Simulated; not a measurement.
## The perfect (6,3) C nanotube

What gap, if any, does the (6,3) C nanotube have, and how does it change with the functional and under strain?

Main program and level: unnamed code; DFT PBE, plane waves, PAW; relaxation of a wire's period, in the first sound run; inputs show where later runs differ.

## Step 1: The structure

The cell holds 84 atoms: 84 C. Its edges and angles: a = 13.014 Å, b = 12.997 Å, c = 11.271 Å, α = 90.0°, β = 90.0°, γ = 90.0°. Vacuum lies along a and b. The structure's axis is c.

## Step 2: Relaxation of atoms and period

Band widths follow the bond lengths, so the wire is relaxed first. The atoms and the third cell vector are free; the box across stays fixed as vacuum. A Fermi-Dirac smearing is set since the result may be a metal. The pressure printed is a third of the stress's trace over the whole box, vacuum included; only the stress along the axis is relaxed.

File input.yaml:

```yaml
crystal:
  lattice:
    - [13.014, 0.0, 0.0]
    - [0.0, 12.997, 0.0]
    - [0.0, 0.0, 11.2709005851]
  atoms:
    - { symbol: C, position: [0.738740831, 0.499984521, 0.0] }
    - { symbol: C, position: [0.263923657, 0.464355351, 0.047619048] }
    - { symbol: C, position: [0.587221165, 0.722513739, 0.047619048] }
    - { symbol: C, position: [0.648852085, 0.313084473, 0.047619048] }
    - { symbol: C, position: [0.271863739, 0.570446964, 0.071428571] }
    - { symbol: C, position: [0.553124031, 0.266923973, 0.071428571] }
    - { symbol: C, position: [0.675009138, 0.662582626, 0.071428571] }
    - { symbol: C, position: [0.351145853, 0.313084473, 0.119047619] }
    - { symbol: C, position: [0.412776773, 0.722513739, 0.119047619] }
    - { symbol: C, position: [0.736074281, 0.464355351, 0.119047619] }
    - { symbol: C, position: [0.284899985, 0.396262819, 0.142857143] }
    - { symbol: C, position: [0.517840171, 0.738370212, 0.142857143] }
    - { symbol: C, position: [0.697256752, 0.365320532, 0.142857143] }
    - { symbol: C, position: [0.284899985, 0.603706223, 0.19047619] }
    - { symbol: C, position: [0.517840171, 0.26159883, 0.19047619] }
    - { symbol: C, position: [0.697256752, 0.63464851, 0.19047619] }
    - { symbol: C, position: [0.351145853, 0.686884569, 0.214285714] }
    - { symbol: C, position: [0.412776773, 0.277455303, 0.214285714] }
    - { symbol: C, position: [0.736074281, 0.535613691, 0.214285714] }
    - { symbol: C, position: [0.271863739, 0.429522078, 0.261904762] }
    - { symbol: C, position: [0.553124031, 0.733045069, 0.261904762] }
    - { symbol: C, position: [0.675009138, 0.337386416, 0.261904762] }
    - { symbol: C, position: [0.263923657, 0.535613691, 0.285714286] }
    - { symbol: C, position: [0.587221165, 0.277455303, 0.285714286] }
    - { symbol: C, position: [0.648852085, 0.686884569, 0.285714286] }
    - { symbol: C, position: [0.380628038, 0.707011474, 0.333333333] }
    - { symbol: C, position: [0.380628038, 0.292957568, 0.333333333] }
    - { symbol: C, position: [0.738740831, 0.499984521, 0.333333333] }
    - { symbol: C, position: [0.302741186, 0.365320532, 0.357142857] }
    - { symbol: C, position: [0.482157768, 0.738370212, 0.357142857] }
    - { symbol: C, position: [0.715097954, 0.396262819, 0.357142857] }
    - { symbol: C, position: [0.271863739, 0.570446964, 0.404761905] }
    - { symbol: C, position: [0.553124031, 0.266923973, 0.404761905] }
    - { symbol: C, position: [0.675009138, 0.662582626, 0.404761905] }
    - { symbol: C, position: [0.324988801, 0.662582626, 0.428571429] }
    - { symbol: C, position: [0.446873907, 0.266923973, 0.428571429] }
    - { symbol: C, position: [0.7281342, 0.570446964, 0.428571429] }
    - { symbol: C, position: [0.284899985, 0.396262819, 0.476190476] }
    - { symbol: C, position: [0.517840171, 0.738370212, 0.476190476] }
    - { symbol: C, position: [0.697256752, 0.365320532, 0.476190476] }
    - { symbol: C, position: [0.261257108, 0.499984521, 0.5] }
    - { symbol: C, position: [0.6193699, 0.707011474, 0.5] }
    - { symbol: C, position: [0.6193699, 0.292957568, 0.5] }
    - { symbol: C, position: [0.351145853, 0.686884569, 0.547619048] }
    - { symbol: C, position: [0.412776773, 0.277455303, 0.547619048] }
    - { symbol: C, position: [0.736074281, 0.535613691, 0.547619048] }
    - { symbol: C, position: [0.324988801, 0.337386416, 0.571428571] }
    - { symbol: C, position: [0.446873907, 0.733045069, 0.571428571] }
    - { symbol: C, position: [0.7281342, 0.429522078, 0.571428571] }
    - { symbol: C, position: [0.263923657, 0.535613691, 0.619047619] }
    - { symbol: C, position: [0.587221165, 0.277455303, 0.619047619] }
    - { symbol: C, position: [0.648852085, 0.686884569, 0.619047619] }
    - { symbol: C, position: [0.302741186, 0.63464851, 0.642857143] }
    - { symbol: C, position: [0.482157768, 0.26159883, 0.642857143] }
    - { symbol: C, position: [0.715097954, 0.603706223, 0.642857143] }
    - { symbol: C, position: [0.302741186, 0.365320532, 0.69047619] }
    - { symbol: C, position: [0.482157768, 0.738370212, 0.69047619] }
    - { symbol: C, position: [0.715097954, 0.396262819, 0.69047619] }
    - { symbol: C, position: [0.263923657, 0.464355351, 0.714285714] }
    - { symbol: C, position: [0.587221165, 0.722513739, 0.714285714] }
    - { symbol: C, position: [0.648852085, 0.313084473, 0.714285714] }
    - { symbol: C, position: [0.324988801, 0.662582626, 0.761904762] }
    - { symbol: C, position: [0.446873907, 0.266923973, 0.761904762] }
    - { symbol: C, position: [0.7281342, 0.570446964, 0.761904762] }
    - { symbol: C, position: [0.351145853, 0.313084473, 0.785714286] }
    - { symbol: C, position: [0.412776773, 0.722513739, 0.785714286] }
    - { symbol: C, position: [0.736074281, 0.464355351, 0.785714286] }
    - { symbol: C, position: [0.261257108, 0.499984521, 0.833333333] }
    - { symbol: C, position: [0.6193699, 0.707011474, 0.833333333] }
    - { symbol: C, position: [0.6193699, 0.292957568, 0.833333333] }
    - { symbol: C, position: [0.284899985, 0.603706223, 0.857142857] }
    - { symbol: C, position: [0.517840171, 0.26159883, 0.857142857] }
    - { symbol: C, position: [0.697256752, 0.63464851, 0.857142857] }
    - { symbol: C, position: [0.324988801, 0.337386416, 0.904761905] }
    - { symbol: C, position: [0.446873907, 0.733045069, 0.904761905] }
    - { symbol: C, position: [0.7281342, 0.429522078, 0.904761905] }
    - { symbol: C, position: [0.271863739, 0.429522078, 0.928571429] }
    - { symbol: C, position: [0.553124031, 0.733045069, 0.928571429] }
    - { symbol: C, position: [0.675009138, 0.337386416, 0.928571429] }
    - { symbol: C, position: [0.302741186, 0.63464851, 0.976190476] }
    - { symbol: C, position: [0.482157768, 0.26159883, 0.976190476] }
    - { symbol: C, position: [0.715097954, 0.603706223, 0.976190476] }
    - { symbol: C, position: [0.380628038, 0.707011474, 0.0] }
    - { symbol: C, position: [0.380628038, 0.292957568, 0.0] }
kpoints:
  mp_grid: { grid: [1, 1, 8] }
scf:
  occupations: { method: fermi_dirac, width: 0.05 }
hamiltonian:
  xc: pbe
relax:
  cell: { fix: [a, b, alpha, beta, gamma] }
  max_steps: 60
```

Launch:

```bash
> dft run input.yaml --threads 4 --pin off --max-ram 16384MiB --backend cpu --events-out ev --progress --plain --runs-dir out
```

Numbers of over 12 decimals in the logs are rounded to 6 here.

What it wrote:

```text
Engine: dft, x86_64-unknown-linux-gnu
Pseudopotentials: kind: paw
Pseudopotential: C, paw, valence charge 4, recommended cutoff 420 eV (normal), C.paw
Functional definition: PBE
  parameter kappa = 0.804
  parameter beta = 0.066725
  exchange = pbe_x(kappa = kappa, mu = beta*pi^2/3)
  correlation = pbe_c(beta = beta)
Crystal: 84 atoms, lattice volume = 1906.393 Å³
Basis set: ecut = 420 eV, 37253 PW (Γ), exchange–correlation on 180×180×160 points (8 copies of the dense FFT grid, shifted against one another)
Bands: 252, of which v1, the nominal top of the filled ones, is band 168 counted from 1 (167 counted from 0)
Symmetry: 4 space group operations
Space group: P2221 (ITA 17), of the structure as read, at distance tolerance 1.2e-4 Å
k-points: 5 of 8
Non-local potential: C, projectors of the file, l = 0: 2, l = 1: 2, l = 2: 1
PAW form: soft (Blöchl's): semilocal exchange-correlation on the pseudo side does not see the compensation charge
PAW one-centre angular grid: C, 110 points (default); XC on 64 Gauss nodes
Initial density: superposition of atomic densities (neutral atoms: chi_scale 0, normalization atom), corrected by the library's trained network
Initial wavefunctions: pseudopotential atomic-orbital guess
Functional: x = pbe(κ = 0.804, μ = 0.219515), c = pbe(β = 0.066725)
SCF iter   1: F=—  HF=-21061.347193 eV  |F-HF|=—  |Δ(HF+E_count)|=         —  Δρ=3.22e-3  dr2=1.59e-1  ethr=1.77e-3  ⟨swp⟩=9.4  Hψ=7081  notcnv=0  defer=272
preconditioner: auto → LDOS  [insulator: Δε(μ)=0.176 eV  Ē_g=14.453 eV  σ=0.050 eV  W_gap=0.71  n_scr=270 (ndim 8)  ℏωp=15.6 eV  f_vac=0.582  D(μ)=2.59/eV (n_scr^D=4)  ε∞_Penn≈2.2  β→1.0]
SCF iter   2: F=—  HF=-21061.444278 eV  |F-HF|=—  |Δ(HF+E_count)|=   9.71e-2  Δρ=1.12e-3  dr2=1.18e-1  ethr=4.72e-5  ⟨swp⟩=2.6  Hψ=2484  notcnv=0  defer=358
SCF iter   3: F=—  HF=-21061.418059 eV  |F-HF|=—  |Δ(HF+E_count)|=   2.62e-2  Δρ=6.57e-4  dr2=3.21e-2  ethr=3.52e-5  ⟨swp⟩=2.0  Hψ=1600  notcnv=0  defer=358
SCF iter   4: F=—  HF=-21061.410793 eV  |F-HF|=—  |Δ(HF+E_count)|=   7.27e-3  Δρ=1.95e-4  dr2=2.85e-3  ethr=9.56e-6  ⟨swp⟩=2.0  Hψ=1484  notcnv=0  defer=358
SCF iter   5: F=—  HF=-21061.410154 eV  |F-HF|=—  |Δ(HF+E_count)|=   6.39e-4  Δρ=3.80e-5  dr2=9.84e-5  ethr=8.49e-7  ⟨swp⟩=2.0  Hψ=1569  notcnv=0  defer=358
SCF iter   6: F=—  HF=-21061.409116 eV  |F-HF|=—  |Δ(HF+E_count)|=   1.04e-3  Δρ=4.78e-6  dr2=1.49e-6  ethr=2.93e-8  ⟨swp⟩=2.0  Hψ=1657  notcnv=0  defer=358
SCF iter   7: F=-21061.409116 eV  HF=-21061.409116 eV  |F-HF|=4.34e-8  |Δ(HF+E_count)|=   4.52e-7  Δρ=1.44e-6  dr2=6.83e-8  ethr=2.98e-11  ⟨swp⟩=3.2  Hψ=4846  notcnv=0
SCF 1 converged in 7 iterations: F = -21061.409116 eV  dr2 = 6.83e-8
  greatest PAW one-centre occupation: 0.676 electrons in one spin orbital (limit 2), on the C atom at site 67 (counted from 0), in its partial waves of l = 0
relax step   1: F+E_penalty+E_count = -21061.40911588 eV  Δ(F+E_penalty+E_count) = +0.000e0 eV  max|allowed force component| = 3.136e-1 eV/Å  Δτ_max = 0.0000 Å  P = +3.008 GPa  Ω = 1906.393 Å³  fix = [a, b, alpha, beta, gamma]  reactions: a +3.385, b +3.385 GPa  (7 SCF iters, dr2 threshold 1.00e-7 eV, accepted)
Crystal: 84 atoms, lattice volume = 1908.359 Å³
Basis set: ecut = 420 eV, 37309 PW (Γ), exchange–correlation on 180×180×160 points (8 copies of the dense FFT grid, shifted against one another)
Initial density: handed on by an earlier stage of this run
Initial wavefunctions: those handed on with the density
iter 1 solved again at ethr=3.70e-4 eV; its pass at ethr=3.10e-3 eV (dr2=1.24e0 eV) is discarded
SCF iter   1: F=—  HF=-21062.374315 eV  |F-HF|=—  |Δ(HF+E_count)|=         —  Δρ=8.56e-3  dr2=1.22e0  ethr=3.70e-4  ⟨swp⟩=7.6  Hψ=5565  notcnv=0  defer=1
preconditioner: auto → Resta (q_TF=auto, 2.043 Å⁻¹)  ε∞=2.2  [insulator: Δε(μ)=0.241 eV  Ē_g=14.002 eV  σ=0.050 eV  W_gap=0.83  n_scr=270 (ndim 8)  ℏωp=15.6 eV  f_vac=0.578  D(μ)=1.71/eV (n_scr^D=0)  ε∞_Penn≈2.2  vacuum switching on, ρ_ref=1.4e-2 e/Å³]
SCF iter   2: F=—  HF=-21062.034476 eV  |F-HF|=—  |Δ(HF+E_count)|=   3.40e-1  Δρ=3.22e-3  dr2=8.69e-2  ethr=3.64e-4  ⟨swp⟩=3.4  Hψ=2276  notcnv=0  defer=112
SCF iter   3: F=—  HF=-21062.017345 eV  |F-HF|=—  |Δ(HF+E_count)|=   1.71e-2  Δρ=1.05e-3  dr2=1.22e-2  ethr=2.59e-5  ⟨swp⟩=2.6  Hψ=1791  notcnv=0  defer=126
SCF iter   4: F=—  HF=-21062.015003 eV  |F-HF|=—  |Δ(HF+E_count)|=   2.34e-3  Δρ=6.50e-5  dr2=7.89e-5  ethr=3.62e-6  ⟨swp⟩=2.0  Hψ=1423  notcnv=0  defer=126
SCF iter   5: F=—  HF=-21062.014212 eV  |F-HF|=—  |Δ(HF+E_count)|=   7.91e-4  Δρ=1.74e-5  dr2=1.01e-5  ethr=2.50e-9  ⟨swp⟩=5.0  Hψ=4576  notcnv=0
SCF iter   6: F=-21062.014205 eV  HF=-21062.014212 eV  |F-HF|=7.15e-6  |Δ(HF+E_count)|=   1.39e-7  Δρ=1.04e-5  dr2=7.79e-6  ethr=2.50e-9  ⟨swp⟩=4.0  Hψ=3544  notcnv=0
SCF 2 converged in 6 iterations: F = -21062.014205 eV  dr2 = 7.79e-6
  greatest PAW one-centre occupation: 0.672 electrons in one spin orbital (limit 2), on the C atom at site 61 (counted from 0), in its partial waves of l = 0
relax step   2: F+E_penalty+E_count = -21062.01420496 eV  Δ(F+E_penalty+E_count) = -6.051e-1 eV  max|allowed force component| = 1.494e-1 eV/Å  Δτ_max = 0.0359 Å  P = +0.950 GPa  Ω = 1908.359 Å³  energy of the carried Pulay correction = -2.598e-3 eV  fix = [a, b, alpha, beta, gamma]  reactions: a +0.997, b +0.997 GPa  (6 SCF iters, dr2 threshold 8.40e-6 eV, accepted)
Crystal: 84 atoms, lattice volume = 1911.304 Å³
Basis set: ecut = 420 eV, 37373 PW (Γ), exchange–correlation on 180×180×160 points (8 copies of the dense FFT grid, shifted against one another)
iter 1 solved again at ethr=5.05e-5 eV; its pass at ethr=3.10e-3 eV (dr2=1.70e-1 eV) is discarded
SCF iter   1: F=—  HF=-21062.135923 eV  |F-HF|=—  |Δ(HF+E_count)|=         —  Δρ=3.24e-3  dr2=1.81e-1  ethr=5.05e-5  ⟨swp⟩=2.8  Hψ=4832  notcnv=0
preconditioner: auto → Resta (q_TF=auto, 2.042 Å⁻¹)  ε∞=2.2  [insulator: Δε(μ)=0.278 eV  Ē_g=13.993 eV  σ=0.050 eV  W_gap=0.88  n_scr=270 (ndim 8)  ℏωp=15.6 eV  f_vac=0.577  D(μ)=1.38/eV (n_scr^D=0)  ε∞_Penn≈2.2  vacuum switching on, ρ_ref=1.4e-2 e/Å³]
SCF iter   2: F=—  HF=-21062.084781 eV  |F-HF|=—  |Δ(HF+E_count)|=   5.11e-2  Δρ=1.22e-3  dr2=1.33e-2  ethr=5.05e-5  ⟨swp⟩=2.2  Hψ=2156  notcnv=0
SCF iter   3: F=—  HF=-21062.081821 eV  |F-HF|=—  |Δ(HF+E_count)|=   2.96e-3  Δρ=3.89e-4  dr2=1.73e-3  ethr=3.97e-6  ⟨swp⟩=2.6  Hψ=1866  notcnv=0
SCF iter   4: F=—  HF=-21062.080788 eV  |F-HF|=—  |Δ(HF+E_count)|=   1.03e-3  Δρ=5.22e-5  dr2=1.96e-4  ethr=5.14e-7  ⟨swp⟩=2.0  Hψ=1793  notcnv=0
[...]
SCF converged after 5 iterations
Free energy (F): -21062.090871 eV
Harris-Foulkes:  -21062.090871 eV  (|F-HF|=6.91e-11)
Internal energy: -21062.077086 eV  (E = F + TS)
E sigma→0 (E₀):  -21062.083979 eV
Entropy (-TS):   -0.013786 eV (-0.164 meV/atom)
Fermi energy:    0.196559 eV
--- Per-component energies (eV) ---
  E_band       = -3052.360965
  E_kinetic    = 7616.990934
  E_local      = -68451.126204  (includes V_loc(G=0)·N_el)
  E_nonlocal   = 2288.863953
  E_hartree    = 30520.040169
  E_xc         = -4022.176864
  E_vxc        = -4978.922917  (∫ρ·V_xc dr)
  E_paw        = -8342.280555  (= ΣΔE_a)
  E_vpaw       = -568.250091  (= ΣTr[D̂ρ^β])
  E_aug_tail   = 0.000640  (compensation charges beyond the density's cutoff)
  E_ewald      = 19327.610841
  E_smearing   = -0.013786  (= −TS)
  E_closure    = -0.000000  (closes the sum)
  Σ components = -21062.090871   (vs F -21062.090871, Δ=0.00e0)
--- Forces (eV/Å), atoms counted from 1 ---
  atom   1  C     -0.00060885     0.00829077    -0.00364838
  atom   2  C     -0.00061121     0.00834120     0.00369959
  atom   3  C      0.00715320    -0.00375108     0.00335988
  atom   4  C     -0.00668556    -0.00499098     0.00345202
  atom   5  C     -0.00180058    -0.00807047    -0.00360377
  atom   6  C      0.00762483     0.00258220    -0.00329111
  atom   7  C     -0.00598010     0.00598340    -0.00361988
  atom   8  C     -0.00585980     0.00558581     0.00359149
  atom   9  C      0.00793984     0.00257782     0.00337302
  atom  10  C     -0.00176036    -0.00804731     0.00352838
  atom  11  C      0.00411679    -0.00733184    -0.00360215
  atom  12  C     -0.00835806    -0.00010463    -0.00341167
  atom  13  C      0.00403390     0.00686572    -0.00347269
  atom  14  C      0.00411679     0.00733184     0.00360215
  atom  15  C     -0.00835806     0.00010463     0.00341167
  atom  16  C      0.00403390    -0.00686572     0.00347269
  atom  17  C     -0.00585980    -0.00558581    -0.00359149
  atom  18  C      0.00793984    -0.00257782    -0.00337302
  atom  19  C     -0.00176036     0.00804731    -0.00352838
  atom  20  C     -0.00180058     0.00807047     0.00360377
  atom  21  C      0.00762483    -0.00258220     0.00329111
  atom  22  C     -0.00598010    -0.00598340     0.00361988
  atom  23  C     -0.00061121    -0.00834120    -0.00369959
  atom  24  C      0.00715320     0.00375108    -0.00335988
  atom  25  C     -0.00668556     0.00499098    -0.00345202
  atom  26  C      0.00735405     0.00382930     0.00336490
  atom  27  C     -0.00659315     0.00475707     0.00348579
  atom  28  C     -0.00060885    -0.00829077     0.00364838
  atom  29  C      0.00514385    -0.00677617    -0.00368171
  atom  30  C     -0.00807322    -0.00138370    -0.00331841
  atom  31  C      0.00297090     0.00750716    -0.00348283
  atom  32  C      0.00296878     0.00771666     0.00351527
  atom  33  C     -0.00833955    -0.00126072     0.00343343
  atom  34  C      0.00498686    -0.00623141     0.00357822
  atom  35  C     -0.00498686    -0.00623141    -0.00357822
  atom  36  C      0.00833955    -0.00126072    -0.00343343
  atom  37  C     -0.00296878     0.00771666    -0.00351527
  atom  38  C     -0.00297090     0.00750716     0.00348283
  atom  39  C      0.00807322    -0.00138370     0.00331841
  atom  40  C     -0.00514385    -0.00677617     0.00368171
[...]
atom  73  C     -0.00514385     0.00677617    -0.00368171
  atom  74  C     -0.00498686     0.00623141     0.00357822
  atom  75  C      0.00833955     0.00126072     0.00343343
  atom  76  C     -0.00296878    -0.00771666     0.00351527
  atom  77  C      0.00296878    -0.00771666    -0.00351527
  atom  78  C     -0.00833955     0.00126072    -0.00343343
  atom  79  C      0.00498686     0.00623141    -0.00357822
  atom  80  C      0.00514385     0.00677617     0.00368171
  atom  81  C     -0.00807322     0.00138370     0.00331841
  atom  82  C      0.00297090    -0.00750716     0.00348283
  atom  83  C     -0.00659315    -0.00475707    -0.00348579
  atom  84  C      0.00735405    -0.00382930    -0.00336490
  max |Σ_I F_I| component: 4.34e-18 eV/Å
--- Stress (GPa, compression-positive) ---
       -0.009327      -0.000000       0.000000
       -0.000000      -0.008340       0.000000
        0.000000       0.000000       0.047349
  P = ⅓ Tr σ = 0.0099 GPa (0.099 kbar)
--- Relaxed structure (4 steps of the walk, 4 accepted, 1 SCFs on fresh bases) ---
  F+E_penalty+E_count = -21062.09087144 eV   max|allowed force component| = 8.358e-3 eV/Å   (the final SCF, on the basis selected at the relaxed cell)
  cell:  # Å, volume = 1911.0036 Å³
    - [13.014, 0, 0]
    - [0, 12.997, 0]
    - [0, 0, 11.298156]
  atoms:
    - { symbol: C, position: [0.742609, 0.500022, 0.000110939] }
    - { symbol: C, position: [0.260094, 0.463816, 0.047508] }
    - { symbol: C, position: [0.588666, 0.726097, 0.047507] }
    - { symbol: C, position: [0.651219, 0.310054, 0.047508] }
    - { symbol: C, position: [0.268161, 0.571551, 0.071540] }
    - { symbol: C, position: [0.554020, 0.263164, 0.071540] }
    - { symbol: C, position: [0.677805, 0.665228, 0.071539] }
    - { symbol: C, position: [0.348717, 0.310095, 0.118936] }
    - { symbol: C, position: [0.411403, 0.726121, 0.118936] }
    - { symbol: C, position: [0.739890, 0.463743, 0.118936] }
    - { symbol: C, position: [0.281438, 0.394555, 0.142969] }
    - { symbol: C, position: [0.518093, 0.742231, 0.142967] }
    - { symbol: C, position: [0.700458, 0.363184, 0.142968] }
    - { symbol: C, position: [0.281438, 0.605414, 0.190364] }
    - { symbol: C, position: [0.518093, 0.257738, 0.190366] }
    - { symbol: C, position: [0.700458, 0.636785, 0.190365] }
    - { symbol: C, position: [0.348717, 0.689874, 0.214397] }
    - { symbol: C, position: [0.411403, 0.273848, 0.214397] }
    - { symbol: C, position: [0.739890, 0.536226, 0.214397] }
    - { symbol: C, position: [0.268161, 0.428418, 0.261793] }
    - { symbol: C, position: [0.554020, 0.736805, 0.261793] }
    - { symbol: C, position: [0.677805, 0.334741, 0.261794] }
    - { symbol: C, position: [0.260094, 0.536154, 0.285825] }
    - { symbol: C, position: [0.588666, 0.273872, 0.285826] }
    - { symbol: C, position: [0.651219, 0.689915, 0.285825] }
    - { symbol: C, position: [0.378737, 0.710366, 0.333222] }
    - { symbol: C, position: [0.378669, 0.289633, 0.333221] }
    - { symbol: C, position: [0.742609, 0.499947, 0.333222] }
    - { symbol: C, position: [0.299577, 0.363118, 0.357254] }
    - { symbol: C, position: [0.481833, 0.742224, 0.357254] }
    - { symbol: C, position: [0.718590, 0.394623, 0.357255] }
    - { symbol: C, position: [0.268185, 0.571620, 0.404650] }
    - { symbol: C, position: [0.553949, 0.263146, 0.404651] }
    - { symbol: C, position: [0.677855, 0.665171, 0.404651] }
    - { symbol: C, position: [0.322145, 0.665171, 0.428683] }
    - { symbol: C, position: [0.446051, 0.263146, 0.428682] }
    - { symbol: C, position: [0.731815, 0.571620, 0.428683] }
    - { symbol: C, position: [0.281410, 0.394623, 0.476079] }
    - { symbol: C, position: [0.518167, 0.742224, 0.476080] }
    - { symbol: C, position: [0.700423, 0.363118, 0.476079] }
[...]
- { symbol: C, position: [0.700423, 0.636851, 0.857254] }
    - { symbol: C, position: [0.322145, 0.334798, 0.904651] }
    - { symbol: C, position: [0.446051, 0.736823, 0.904651] }
    - { symbol: C, position: [0.731815, 0.428349, 0.904650] }
    - { symbol: C, position: [0.268185, 0.428349, 0.928683] }
    - { symbol: C, position: [0.553949, 0.736823, 0.928682] }
    - { symbol: C, position: [0.677855, 0.334798, 0.928683] }
    - { symbol: C, position: [0.299577, 0.636851, 0.976079] }
    - { symbol: C, position: [0.481833, 0.257745, 0.976080] }
    - { symbol: C, position: [0.718590, 0.605346, 0.976079] }
    - { symbol: C, position: [0.378669, 0.710336, 0.000111899] }
    - { symbol: C, position: [0.378737, 0.289603, 0.00011114] }
```

Run time: 3.1 min. Hardware: 4 threads of AMD EPYC 9R14 (Zen 4), shared host; peak memory 7.3 GiB; 12 min of CPU time.

(Part 1 of 4 ends here.)

[Logs are printed without paths, hosts, clocks, repeated set-up lines and the standing remarks that a program may print on its own settings, such as how far it seeks lower states.]

[Hosts, paths, dates, database ids (printed as entryN), source tags and the programs' standing remarks are cut or masked in the printed files.]
